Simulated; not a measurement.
## BeI2 (CdI2 type) under strain

BeI2 built on the CdI2 prototype, relaxed with r2SCAN+rVV10. Space group P-3m1 (No. 164), trigonal; a = 3.833 Å, c = 6.658 Å in the conventional setting, 28.24 Å³ an atom. Be is surrounded by 6 I at 2.68 Å; I is surrounded by 3 Be at 2.68 Å.

The axes x, y and z are those of this cell:
```
Be I
1.0
     3.83307    0.00000    0.00000
    -1.91654    3.31954    0.00000
     0.00000    0.00000    6.65761
Be I
1 2
Direct
  0.00000 0.00000 0.00000
  0.33333 0.66667 0.22758
  0.66667 0.33333 0.77242
```

Unstrained: PBE gives an indirect gap of 2.405 eV, from k = (0, 0.130, -0.104) to k = (0, 0.484, 0.323); the least direct gap is 2.976 eV at k = (1/2, 0, 0.200). With r2SCAN the valence top lies at k = (0, 0.130, -0.104) and the conduction bottom at k = (0, 0.484, 0.323), 2.809 eV higher; the smallest vertical gap, at k = (1/2, 0, 0.200), is 3.390 eV. The HSE06 gap is indirect, 3.218 eV (k = (0, 0.130, -0.104) to k = (0, 0.484, 0.323)), below the direct gap of 3.823 eV at k = (1/2, 0, 0.200). Meshes: PBE 12×12×4, r2SCAN 12×12×4, HSE06 6×6×4. Strains are changes of length per length. After each strain the atoms were relaxed again with r2SCAN+rVV10 within the symmetry that the strain leaves, so tilts or polar shifts that break it weren't tested; points keep the names that they have in the unstrained zone. Simulation only: spin-unpolarised, and no claim that this is the phase found in nature.

Changes of the least gap in eV (an overlap counts as a negative gap):
```csv
strain,volume change (%),space group,PBE,r2SCAN,HSE06
"biaxial +4.95 % in x and y, z held",+10.1,P-3m1,-0.014,-0.034,+0.023
uniaxial +1.31 % along x,+1.3,C2/m,-0.019,-0.025,–
```

Biaxial +4.95 % in x and y, z held. HSE06: the gap goes from 3.218 to 3.241 eV (+0.023 eV); the edges go from (0, 0.130, -0.104) → (0, 0.484, 0.323) to Γ → (0, 0.479, 0.276). Stress change with PBE, compression positive: xx -3.87, yy -3.87, zz -0.48 GPa.

Uniaxial +1.31 % along x, other directions held. r2SCAN: the gap goes from 2.809 to 2.784 eV (-0.025 eV); the edges go from (0, 0.130, -0.104) → (0, 0.484, 0.323) to (0.138, 0, 0.096) → (0, 0.482, 0.281). Stress change with PBE, compression positive: xx -0.78, yy -0.47, zz -0.07, yz -0.03 GPa.

Spin-orbit coupling is left out, which matters wherever the heavy atoms make up the band edges.

Where an edge lies off the special points, it is a point of the mesh or the k point where a search put PBE's edge or least direct gap, reused for the other functionals, whose own edges may lie a little apart.

Coordinates of k points refer to the reciprocal vectors of the primitive cell of the runs.

The meshes of the hybrids are coarse, so their gaps aren't converged to the digits shown.

Wall times with 3 atoms in the input: PBE single point (3 runs), 4.2 to 10 s each; r2SCAN single point (3 runs), 9.3 to 23 s each; HSE06 single point (2 runs), 2.4 to 3.2 min each. They ran on 4 threads of Arm Neoverse N1 or Intel Xeon at 2.5 GHz (Skylake/Cascade Lake). Launch command of the longest: `dft run input.yaml --threads 4 --pin off --max-ram 4608MiB --backend cpu --events-out ev --progress --plain --runs-dir out`. This isn't a like-for-like benchmark. The hosts were shared, so the times are rough. The program was a development build.
